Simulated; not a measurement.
The calculation used DFT PBE, scalar-relativistic, plane waves, PAW. All cells share a 420 eV cutoff and Γ-centred k meshes spaced at most about 0.3 Å⁻¹ (about 0.25 or finer for metals, 2π included). No spin polarisation.

All energies are static (0 K, no zero-point motion).

Question: Which of these relaxed structures of Sn₂GeO₃ is the lowest in energy?
A. Space group P2_1/m (No. 11), monoclinic, a = 4.211 Å, b = 3.485 Å, c = 14.943 Å, β = 92.4°. Sn on its first site has 3 O at 2.17–2.23 Å and 1 O at 2.47 Å; Sn on its second site is surrounded by 4 O at 2.20–2.32 Å; Ge is surrounded by 1 O at 1.92 Å and 2 O at 2.09 Å; O on its first site has 2 Ge at 2.09 Å, 1 Sn at 2.23 Å and 1 Sn at 2.47 Å; 2 more sites not described.
B. Space group R-3m (No. 166), trigonal, a = 6.045 Å, c = 10.118 Å. Sn is surrounded by 3 O at 2.17 Å; Ge has 6 O at 2.43 Å; around O lie 2 Sn at 2.17 Å and 2 Ge at 2.43 Å.
C. Space group P6/mmm (No. 191), hexagonal, a = 5.968 Å, c = 3.094 Å. Around Sn lie 6 O at 2.32 Å, 2 Sn at 3.09 Å, 3 Ge at 3.45 Å and 3 Sn at 3.45 Å; Ge is surrounded by 2 Ge at 3.09 Å, 12 O at 3.36 Å and 6 Sn at 3.45 Å; O is surrounded by 4 Sn at 2.32 Å, 6 O at 2.98–3.09 Å and 4 Ge at 3.36 Å.

Answer: A. The next of these, B, lies 0.32 eV/atom higher. Origin: A, invented, then shaken at random and relaxed again; B and C, invented. The lowest form computed isn't among them: it has space group Pmn2_1 (No. 31), 18.2 Å³/atom and lies 8 meV/atom below the best shown.

Weakly bound directions are ill-defined at this level, which has no dispersion term (P2_1/m), and this can change margins and order among such cells. Cells relaxed within their symmetry can be saddle points. Some types were kept out of the candidates beforehand, so the set may lack a known form.
